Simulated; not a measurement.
The elements of this relaxed trial crystal are hidden behind letters.

```
lattice vectors (Å)
   2.1512    1.2420   17.5943
  -2.1512    1.2420   17.5943
   0.0000   -2.4840   17.5943
fractional positions
X 0.9979 0.9979 0.9979
X 0.4001 0.4001 0.4001
X 0.8022 0.8022 0.8022
X 0.1989 0.1989 0.1989
X 0.6011 0.6011 0.6011
Z 0.0487 0.0487 0.0487
Z 0.4508 0.4508 0.4508
Z 0.2497 0.2497 0.2497
Q 0.8508 0.8508 0.8508
Q 0.6498 0.6498 0.6498
```

The calculation used DFT PBE, scalar-relativistic, plane waves, PAW. Plane waves to 420 eV, a 12×12×12 mesh through Γ for the 10-atom cell and 0.02 eV Gaussian smearing; no spin polarisation.

| Item | Value |
| --- | --- |
| Space group | R3m (No. 160) |
| Conventional cell | a = 4.302 Å, c = 52.783 Å |
| Volume per atom | 28.21 Å³ |
| Density | 5.08 g/cm³ |
| Formation energy | −0.635 eV/atom |
| Gap on the 12×12×12 mesh of the 10-atom cell | 0.58 eV |

Energies are uncorrected and count from the elements' standard states at the same level.

Task: X is a d-block element of period 5, Z is a p-block element of period 4 and Q is a p-block element of period 3. Which elements are they?

Result: X = Cd, Z = Se, Q = S, so the formula is Cd5Se3S2. Density times volume gives a mean mass of 5.08 × 28.21/1.6605 = 86.3 u per atom, and this set has 86.3 u. Around Cd on its first site lie 3 S at 2.60 Å and 1 Se at 2.68 Å; Se on its first site is surrounded by 4 Cd at 2.66–2.68 Å; around S on its first site lie 4 Cd at 2.57–2.60 Å; 7 more sites not described. Other sets within the hints have nearly the same mass, so mass alone doesn't settle it; this one was computed.

Kohn–Sham gaps at this level usually fall short of measured ones. Symmetry constrained the relaxation, so the result can be a saddle point.

Wall-clock times with 10 atoms in the input, where recorded: PBE single point, 43 s; PBE cell relaxation (2 runs), 3.5 to 15 min each. They ran on 4 threads of Intel Xeon at 2.5 GHz (Skylake/Cascade Lake). Launch command: `dft run input.yaml --threads 4 --pin off --max-ram 8192MiB --backend cpu --events-out ev --progress --plain --runs-dir out`. The times give a sense of scale, and aren't a controlled comparison. The hosts were shared with other jobs. The program was a development build.
